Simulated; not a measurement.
# Structures of LiSi: which is lowest?

Plane-wave DFT with scalar-relativistic PAW potentials, cutoff 420 eV, Γ-centred meshes chosen by cell and gap, Gaussian smearing with energies taken to zero width. Every cell was relaxed (cell and atoms) in a run of its own, within the symmetry of its start. Functional: PBE.

Relaxed structures (starts from databases or built by putting these elements on another compound's sites):
A. P2_1/m, 8 atoms in the computed cell, a = 5.558 Å, b = 3.794 Å, c = 6.250 Å, β = 105.8°; sites (symmetry × multiplicity) Li m × 2 + m × 2, Si m × 2 + m × 2; start: built
B. Cmcm, 4 atoms in the computed cell, a = 4.004 Å, b = 9.313 Å, c = 3.702 Å; sites (symmetry × multiplicity) Li m2m × 4, Si m2m × 4; start: built
C. P2_13, 8 atoms in the computed cell, a = 4.875 Å; sites (symmetry × multiplicity) Li .3. × 4, Si .3. × 4; start: built
D. R-3m, 2 atoms in the computed cell, a = 2.766 Å, c = 13.020 Å; sites (symmetry × multiplicity) Li -3m × 3, Si -3m × 3; start: built

Q: Rank them by energy. Could pressure change the order?

A:
| structure | group | E − E(lowest) (meV/atom) | V (Å³/atom) | gap on mesh (eV) |
| --- | --- | --- | --- | --- |
| A | P2_1/m | 0.0 | 15.85 | 0.00 |
| B | Cmcm | 40 | 17.26 | 0.00 |
| D | R-3m | 162 | 14.38 | 0.00 |
| C | P2_13 | 238 | 14.49 | 0.00 |

A is lowest, 40 meV/atom under B. D is denser by 1.48 Å³/atom, so pressure favours it: ΔE/ΔV, with ΔE in eV and 1 eV/Å³ = 160.2 GPa, gives about 18 GPa for equal enthalpy if both cells were rigid; at such pressures compression changes ΔV much, so this is a scale only. Other structures may lie lower than all of these, and vibrations aren't counted.

Cost: 5 timed runs behind this (PBE cell relaxation; inputs of 2 to 8 atoms) took 7.8 s to 4.8 min of wall time each (median 1.9 min), on one thread of Arm Neoverse V1 or Intel Xeon Platinum 8259CL (Skylake/Cascade Lake). Launch command: `dft run input.yaml --threads 1 --pin off --max-ram 2560MiB --backend cpu --events-out ev --progress --plain --runs-dir out`. The hosts were shared, and the program was a development build.
